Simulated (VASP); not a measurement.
# CaB4 (I4/mmm) in VASP: notebook

Runs on CaB4. Level: PBE. Tasks: single point, relaxation of cell and atoms.

Program: VASP 6.6.1. These are calculated values, not measurements. Logs are shortened: lines on timing, memory, paths and dates and some standing lists are left out, and cuts for length are marked.

**1. The cell of the first run**

It takes space group I4/mmm (No. 139, tetragonal). The conventional cell has a = 6.169 Å, b = 6.169 Å, c = 2.890 Å, α = 90.00°, β = 90.00°, γ = 90.00°. Ca (site symmetry 4/mmm) has 8 B at 2.67 Å and 2 Ca at 2.89 Å as nearest neighbours. B (site symmetry m2m) is surrounded by 5 B at 1.68 to 1.87 Å.

The cell was built by a generator and needn't be a form met in nature.

**2. Single point, PBE (species swapped into the ScAg4 type (I4/m, No. 87))**

INCAR

```
PREC = Accurate
ENCUT = 520
EDIFF = 1E-7
ISMEAR = 0
SIGMA = 0.1
LREAL = False
LASPH = True
NELM = 100
ALGO = Fast
ISIF = 2
LWAVE = False
LCHARG = False
GGA = PE
NBANDS = 19
```

KPOINTS

```
regular mesh
0
Gamma
  14 14 14
```

POSCAR

```
CaB4
1.0
   -3.0843183289      3.0843183289      1.4448458963
    3.0843183289     -3.0843183289      1.4448458963
    3.0843183289      3.0843183289     -1.4448458963
Ca B
1 4
Direct
    0.0000000000      0.0000000000      0.0000000000
    0.5000000000      0.1365598119      0.6365598119
    0.1365598119      0.5000000000      0.6365598119
    0.5000000000      0.8634401881      0.3634401881
    0.8634401881      0.5000000000      0.3634401881
```

Potentials or basis: VASP PAW PBE potentials, release 64 (Ca_sv, B).

Command:

```
$ cat potpaw_PBE.64/Ca_sv/POTCAR potpaw_PBE.64/B/POTCAR > POTCAR
$ mpirun -np 1 vasp_std > vasp.out
```

OUTCAR:

```text
PREC = Accurate
   ENCUT = 520
   EDIFF = 1E-7
   ISMEAR = 0
   LREAL = False
   LASPH = True
   NELM = 100
   ISIF = 2
   GGA = PE

 ion  position               nearest neighbor table
   1  0.000  0.000  0.000-   5 2.67   4 2.67   2 2.67   3 2.67   5 2.67   4 2.67   2 2.67   3 2.67

   2  0.500  0.137  0.637-   4 1.68   3 1.87   5 1.87   3 1.87   5 1.87   1 2.67   1 2.67
   3  0.137  0.500  0.637-   5 1.68   4 1.87   2 1.87   2 1.87   4 1.87   1 2.67   1 2.67
   4  0.500  0.863  0.363-   2 1.68   5 1.87   3 1.87   3 1.87   5 1.87   1 2.67   1 2.67
   5  0.863  0.500  0.363-   3 1.68   4 1.87   2 1.87   2 1.87   4 1.87   1 2.67   1 2.67

  LATTYP: Found a body centered tetragonal cell.
 ALAT       =     6.1686366578
 C/A-ratio  =     0.4684490193

  Lattice vectors:

 A1 = (  -3.0843183289,   3.0843183289,   1.4448458963)
 A2 = (   3.0843183289,  -3.0843183289,   1.4448458963)
 A3 = (   3.0843183289,   3.0843183289,  -1.4448458963)

Analysis of symmetry for initial positions (statically):
=====================================================================
 Subroutine PRICEL returns:
 Original cell was already a primitive cell.

 Routine SETGRP: Setting up the symmetry group for a
 body centered tetragonal supercell.

 Subroutine GETGRP returns: Found 16 space group operations
 (whereof 16 operations were pure point group operations)
 out of a pool of 16 trial point group operations.

The static configuration has the point symmetry D_4h.

Analysis of symmetry for dynamics (positions and initial velocities):
=====================================================================
 Subroutine PRICEL returns:
 Original cell was already a primitive cell.

 Routine SETGRP: Setting up the symmetry group for a
 body centered tetragonal supercell.

 Subroutine GETGRP returns: Found 16 space group operations
 (whereof 16 operations were pure point group operations)
 out of a pool of 16 trial point group operations.

The dynamic configuration has the point symmetry D_4h.

 Subroutine INISYM returns: Found 16 space group operations
 (whereof 16 operations are pure point group operations),
 and found     1 'primitive' translations

----------------------------------------------------------------------------------------

                                     Primitive cell

  volume of cell :      54.9794

[... 95 lines left out ...]
   LREAL  =      F    real-space projection
   EDIFFG = 0.1E-05   stopping-criterion for IOM
   NSW    =      0    number of steps for IOM
   IBRION =     -1    ionic relax: 0-MD 1-quasi-New 2-CG
   NFREE  =      0    steps in history (QN), initial steepest desc. (CG)
   ISIF   =      2    stress and relaxation
   ISYM   =      2    0-nonsym 1-usesym 2-fastsym
   POTIM  = 0.5000    time-step for ionic-motion
   TEBEG  =    0.0;   TEEND  =   0.0 temperature during run
   PSTRESS=    0.0 pullay stress
   NELECT =      22.0000    total number of electrons
   NUPDOWN=      -1.0000    fix difference up-down
   EMIN   =  10.00;   EMAX   =-10.00  energy-range for DOS
   EFERMI =   0.00;   METHOD = LEGACY
   ISMEAR =     0;   SIGMA  =   0.10  broadening in eV -4-tet -1-fermi 0-gaus
   EFERMI_NEDOS =   21; number of points for ismear=-14 and -15
   IALGO  =     68    algorithm
   IMIX   =      4    mixing-type and parameters
     AMIX     =   0.40;   BMIX     =  1.00
     AMIX_MAG =   1.60;   BMIX_MAG =  1.00
  volume/ion in A,a.u.               =      11.00        74.20
  Fermi-wavevector in a.u.,A,eV,Ry     =   1.206375  2.279719 19.801120  1.455341
  Thomas-Fermi vector in A             =   2.342044
   LORBIT       =      0    0 simple, 1 ext, 2 COOP (PROOUT), +10 PAW based schemes
   GGA     = PE    functional components
   LHFCALC =     F    Hartree Fock is set to
   AEXX    =    0.0000 exact exchange contribution
   IVDW    =     0    specifies the selected vdW correction
   LEPSILON=     F    determine dielectric tensor
   LRPA    =     F    only Hartree local field effects (RPA)
 non-spin polarized calculation
 RMM-DIIS sequential band-by-band and
 Gauss-broadening in eV      SIGMA  =   0.10
  energy-cutoff  :      520.00
  volume of cell :       54.98
 maximum number of plane-waves:      1537
 NGX is ok and might be reduce to    36
   NGX = 17   NGY = 17   NGZ = 17

 number of electron      22.0000001 magnetization

 Free energy of the ion-electron system (eV)
  ---------------------------------------------------
  ext. energy  EPLUGINS =         0.00000000
  ---------------------------------------------------
  free energy    TOTEN  =       -25.31450854 eV

  energy without entropy =      -25.30802124  energy(sigma->0) =      -25.31126489

 E-fermi :   4.7051     XC(G=0): -10.7419

 val. band max:        4.7004110126   @ k =  -0.3571   0.4286   0.2143
 cond. band min:       4.7055194341   @ k =  -0.2143  -0.2143   0.1429
 fundamental gap:      0.0051084215
 Fermi energy:         4.7050821496

 k-point     1 :       0.0000    0.0000    0.0000
  band No.  band energies     occupation
      1     -34.8278      2.00000
      2     -15.9249      2.00000
      3     -15.9249      2.00000
      4     -15.3839      2.00000
      5     -10.5038      2.00000
      6      -1.2438      2.00000
[... 505 lines left out ...]
      6      -5.9566      2.00000
[... 11 lines left out ...]
     18      11.0197      0.00000
     19      11.6629      0.00000

 [... further k-points ...]

------------------------ aborting loop because EDIFF is reached ----------------------------------------

  FORCE on cell =-STRESS in cart. coord.  units (eV):
  Direction    XX          YY          ZZ          XY          YZ          ZX
  --------------------------------------------------------------------------------------
  -------------------------------------------------------------------------------------
  Total        0.0758371      0.0758371      0.0654921      0.0000000      0.0000000      0.0000000
  in kB        2.2100004      2.2100004      1.9085339      0.0000000      0.0000000      0.0000000
  external PRESSURE =       2.1095115 kB  Pullay stress =       0.0000000 kB

 VOLUME and BASIS-vectors are now :
 -----------------------------------------------------------------------------
  energy-cutoff  :      520.00
  volume of cell :       54.98
      direct lattice vectors                 reciprocal lattice vectors
    -3.084318329  3.084318329  1.444845896     0.000000000  0.162110375  0.346057667
     3.084318329 -3.084318329  1.444845896     0.162110375  0.000000000  0.346057667
     3.084318329  3.084318329 -1.444845896     0.162110375  0.162110375  0.000000000

 POSITION                                       TOTAL-FORCE (eV/Angst)
 -----------------------------------------------------------------------------------
      0.00000      0.00000      0.00000         0.000000      0.000000     -0.000000
      0.84239      3.08432      0.00000         0.005653      0.000000     -0.000000
      3.08432      0.84239      0.00000         0.000000      0.005653     -0.000000
      2.24193      0.00000      1.44485        -0.005653      0.000000      0.000000
      0.00000      2.24193      1.44485         0.000000     -0.005653      0.000000
 -----------------------------------------------------------------------------------
    total drift:                               -0.000000      0.000000      0.000000

  FREE ENERGIE OF THE ION-ELECTRON SYSTEM (eV)
  ---------------------------------------------------
  free  energy   TOTEN  =       -25.3145085365 eV

  energy  without entropy=      -25.3080212374  energy(sigma->0) =      -25.31126489
```

OSZICAR:

```text
N       E                     dE             d eps       ncg     rms          rms(c)
DAV:   1     0.123091450447E+03    0.12309E+03   -0.10632E+04  9272   0.110E+03
DAV:   2    -0.199227787804E+02   -0.14301E+03   -0.13929E+03 10667   0.271E+02
DAV:   3    -0.257449132075E+02   -0.58221E+01   -0.57259E+01 13842   0.495E+01
DAV:   4    -0.259536948984E+02   -0.20878E+00   -0.20850E+00 14157   0.734E+00
DAV:   5    -0.259561555691E+02   -0.24607E-02   -0.24603E-02 12666   0.815E-01    0.560E+00
RMM:   6    -0.254222836205E+02    0.53387E+00   -0.57803E-01 11020   0.321E+00    0.317E+00
RMM:   7    -0.253158859213E+02    0.10640E+00   -0.32165E-01 11725   0.285E+00    0.999E-01
RMM:   8    -0.253124858083E+02    0.34001E-02   -0.39891E-02 13299   0.135E+00    0.102E-01
RMM:   9    -0.253139744132E+02   -0.14886E-02   -0.13540E-02 14910   0.508E-01    0.921E-02
RMM:  10    -0.253143058635E+02   -0.33145E-03   -0.33662E-03 14914   0.247E-01    0.822E-02
RMM:  11    -0.253144429515E+02   -0.13709E-03   -0.96951E-04 15066   0.138E-01    0.388E-02
RMM:  12    -0.253144879361E+02   -0.44985E-04   -0.35291E-04 15584   0.723E-02    0.986E-03
RMM:  13    -0.253144993527E+02   -0.11417E-04   -0.14762E-04 15885   0.451E-02    0.110E-02
RMM:  14    -0.253145048569E+02   -0.55042E-05   -0.49402E-05 17043   0.242E-02    0.889E-03
RMM:  15    -0.253145072411E+02   -0.23842E-05   -0.16261E-05 15971   0.162E-02    0.150E-03
RMM:  16    -0.253145080784E+02   -0.83735E-06   -0.59209E-06 15607   0.912E-03    0.685E-04
RMM:  17    -0.253145084866E+02   -0.40817E-06   -0.20186E-06 13771   0.543E-03    0.689E-04
RMM:  18    -0.253145085365E+02   -0.49873E-07   -0.82164E-07 12046   0.376E-03
   1 F= -.25314509E+02 E0= -.25311265E+02  d E =-.648730E-02
```

It took 5.5 min on 1 thread of AMD EPYC 9R14 (Zen 4), shared host; peak memory 0.36 GiB.

What came out:

- Free energy: -25.3145 eV
- Pressure: 0.2 GPa
- Largest force: 0.006 eV/Å
- Band gap on the k mesh: none (metal or under the smearing width)

Forces on the atoms (eV/Å):
```
Ca   0.000  0.000  0.000
B    0.006  0.000  0.000
B    0.000  0.006  0.000
B   -0.006  0.000  0.000
B    0.000 -0.006  0.000
```

**3. Relaxation of cell and atoms, PBE (species swapped into the ScAg4 type (I4/m, No. 87))**

INCAR

```
  ALGO = Fast
  EDIFF = 1E-6
  EDIFFG = -0.04
  ENCUT = 600
  GGA = PE
  IBRION = 2
  ISIF = 3
  ISMEAR = 0
  LASPH = True
  LCHARG = False
  LREAL = False
  LWAVE = False
  NELM = 100
  NSW = 90
  PREC = Accurate
  SIGMA = 0.1
```

KPOINTS

```
k-points
0
Gamma
  6 6 6
```

POSCAR

```
CaB4
1.0
   -2.6918070100      2.6918070100      1.6659395600
    2.6918070100     -2.6918070100      1.6659395600
    2.6918070100      2.6918070100     -1.6659395600
Ca B
1 4
Direct
    0.0000000000      0.0000000000      0.0000000000
    0.4000000100      0.2000000100      0.6000000200
    0.2000000100      0.5999999900      0.8000000000
    0.5999999900      0.7999999900      0.3999999800
    0.7999999900      0.4000000100      0.2000000000
```

Potentials or basis: VASP PAW PBE potentials, release 64 (Ca_sv, B).

Command:

```
$ cat potpaw_PBE.64/Ca_sv/POTCAR potpaw_PBE.64/B/POTCAR > POTCAR
$ mpirun -np 1 vasp_std > vasp.out
```

It took 14 min on 1 thread of Intel Xeon Platinum 8488C (Sapphire Rapids), shared host; peak memory 0.24 GiB.

The run converged. Its results:

* Free energy: -25.3326 eV
* Relaxed volume: 11.11 Å³/atom
* Relaxed cell: a = 4.637 Å, b = 4.637 Å, c = 4.637 Å, α = 95.43°, β = 95.43°, γ = 144.17°
* Space group after relaxing (to 0.05 Å): I4/mmm (No. 139)
* Energy gained by relaxing: 1196.7 meV/atom
* Ionic steps: 24
* Pressure after relaxing: 0.0 GPa
* Largest force after relaxing: 0.003 eV/Å
* Band gap on the k mesh: none (metal or under the smearing width)

Forces on the atoms (eV/Å):
```
Ca   0.000  0.000  0.000
B   -0.002  0.002  0.000
B   -0.002 -0.002  0.000
B    0.002 -0.002  0.000
B    0.002  0.002  0.000
```

Step by step:
```csv
step,energy change (eV),largest force (eV/Å),pressure (GPa),volume (Å³)
1,0.0000,2.3281,10.86,48.28
2,-1.2266,2.6876,-3.66,53.00
3,-2.7940,2.1984,-17.30,63.88
4,-3.5855,2.0253,-14.73,63.13
5,-2.2862,10.7314,15.14,60.91
6,-3.9893,1.4133,-11.44,62.65
7,-4.0283,3.0737,-1.31,61.75
8,-4.1708,0.9947,-7.57,62.24
9,-4.1791,1.2296,-6.36,62.13
10,-4.3941,0.9353,-6.95,60.59
11,-5.0472,0.6124,-7.39,56.04
12,-5.0874,2.5530,9.75,47.20
13,-5.3342,1.0949,-3.75,52.28
14,-5.3817,1.1730,-2.31,51.19
15,-5.3552,1.7790,3.22,49.19
16,-5.3964,1.3287,-0.88,50.62
17,-5.5890,1.0564,8.52,48.59
18,-5.5916,0.9293,11.21,48.10
19,-5.8123,0.2534,9.35,50.27
20,-5.8414,1.2653,9.07,52.08
21,-5.9714,0.4400,0.25,56.10
22,-5.9716,0.4099,-0.04,56.27
23,-5.9824,0.1213,-0.07,55.75
24,-5.9834,0.0031,-0.05,55.53
```

Final structure:
```
Ca B
1.0
    -3.11983    3.11983    1.42633
     3.11983   -3.11983    1.42633
     3.11983    3.11983   -1.42633
Ca B
1 4
Direct
  0.00000 0.00000 0.00000
  0.49967 0.13549 0.63517
  0.13549 0.50033 0.63582
  0.50033 0.86451 0.36483
  0.86451 0.49967 0.36418
```

Levels at points of the mesh, in eV from the Fermi level:
```
           k point  band 8  band 9  band 10  band 11  band 12  band 13  band 14  band 15
(0.00, 0.00, 0.00)   -4.99   -3.86    -3.30    -1.04     3.16     3.73     3.94     3.94
(0.50, 0.00, 0.00)   -4.64   -3.52    -2.97    -1.65     0.34     2.81     2.87     3.94
(0.50, 0.50, 0.00)   -3.96   -3.45    -0.83    -0.07     0.31     3.39     3.70     3.94
(0.50, 0.50, 0.50)   -3.98   -3.15    -1.69     0.57     1.83     4.24     4.45     4.45
```

Caveat: the k mesh is coarse (spacing up to 0.37 Å⁻¹), so the values aren't converged; the volume moved by over 15 % at a fixed basis, so the end points are rough.
